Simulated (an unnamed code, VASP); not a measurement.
## One calculation of GaSb, two programs

```
Ga Sb
1.0
     0.00000    3.10703    3.10703
     3.10703    0.00000    3.10703
     3.10703    3.10703    0.00000
Ga Sb
1 1
Direct
  0.00000 0.00000 0.00000
  0.25000 0.25000 0.25000
```

The cell was built by a generator and isn't the measured one.

Alike in both runs: functional PBE; k mesh 12 × 12 × 12; occupations gaussian, width 0.1 eV; no spin polarisation.

The unnamed code relaxed the structure, and its values are those at the end. VASP's run is a single point on that final structure, the one shown.

|  | VASP | unnamed code |
| --- | --- | --- |
| version | VASP 6.6.1 | unnamed code |
| potentials or method | VASP PAW PBE potentials, release 64 (Ga_d, Sb) | scalar-relativistic, plane waves, PAW |
| plane-wave cutoff (eV) | 520 | 420 |
| valence electrons in the cell | 18 | 28 |

|  | VASP | unnamed code | unnamed code less VASP |
| --- | --- | --- | --- |
| gap on the k mesh at the Fermi level (eV) | none | none | - |
| pressure (GPa) | 0.1 | 0.0 | -0.06 |

A gap of «none» marks a metal or a gap that the smearing closes. The two sets of potentials don't hold the same shells in valence.

Caveats: this crystal is a semiconductor, whose small gap the functional closes, so the metal is an error of the method. The runs have no spin-orbit coupling, so splittings on Sb are missing.

Cost of the runs:

|  | unnamed code | VASP |
| --- | --- | --- |
| wall time | 3.3 s | not given |
| run on | 4 threads | 1 core |
| processor | AMD EPYC 9R45 (Zen 5) | Intel Xeon Platinum 8375C (Ice Lake) |
| launch command | `dft run input.yaml --threads 4 --pin off --max-ram 10240MiB --backend cpu --events-out ev --progress --plain --runs-dir out` | `mpirun -np 1 vasp_std > vasp.out` |

Each time is that of a single run on a host shared with other jobs, which can slow it. The unnamed code's time covers its whole relaxation, of 5 steps. The unnamed code was a development build.
